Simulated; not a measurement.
All numbers below come from DFT PBE, scalar-relativistic, plane waves, PAW. Settings: cutoff 420 eV, Γ-centred meshes spaced at most about 0.3 Å⁻¹, and about 0.25 Å⁻¹ or finer for metals (2π included), Gaussian smearing. No spin polarisation in the final relaxations.

All energies are static (0 K, no zero-point motion). All come from trial cells, and lower structures may exist.

Problem. Which of these relaxed structures of Zn2Cd3O5 is the lowest in energy?
A.

```
Zn Cd O
1.0
     2.40755   -2.68892    0.00000
     2.40755    2.68892    0.00000
    -2.39939    0.00000   10.33905
Zn Cd O
2 3 5
Direct
  0.50671 0.61342 0.69519
  0.38658 0.49329 0.30481
  0.94319 0.05681 0.50000
  0.14334 0.23960 0.89576
  0.76040 0.85666 0.10424
  0.24673 0.07211 0.69726
  0.73829 0.67716 0.88661
  0.32284 0.26171 0.11339
  0.92789 0.75327 0.30274
  0.52411 0.47589 0.50000
```

B.

```
Zn Cd O
1.0
    -1.64225    1.64225   11.43741
     1.64225   -1.64225   11.43741
     1.64225    1.64225  -11.43741
Zn Cd O
2 3 5
Direct
  0.59786 0.59786 0.00000
  0.40214 0.40214 0.00000
  0.00000 0.00000 0.00000
  0.19801 0.19801 0.00000
  0.80199 0.80199 0.00000
  0.09875 0.09875 0.00000
  0.69289 0.69289 0.00000
  0.30711 0.30711 0.00000
  0.90125 0.90125 0.00000
  0.50000 0.50000 0.00000
```

Solution. A. It has space group C2 (No. 5); the next, B, with Zn and Cd ordered on rock salt sites, space group I4/mmm (No. 139), lies 26 meV/atom higher. Counting O atoms around Cd and Zn (those within 1.25 times the shortest such distance or 1.15 times the sum of covalent radii, 1.27 where that leaves under three), the lowest has Zn 4, Cd 5 and the next has Zn 6, Cd 6.

Cells relaxed within their symmetry can be saddle points. The C2 cell of Zn2Cd3O5 came from shaking the I4/mmm one. Some types were kept out of the candidates beforehand, so the set may lack a known form.

Timing: of two of the runs behind this (PBE cell relaxation; inputs of 10 atoms), the shorter took 5.2 min of wall time and the longer 7.4 min, on 4 threads of Intel Xeon at 2.5 GHz (Skylake/Cascade Lake). Launch command: `dft run input.yaml --threads 4 --pin off --max-ram 8192MiB --backend cpu --events-out ev --progress --plain --runs-dir out`. The hosts were shared with other jobs. The program was a development build.
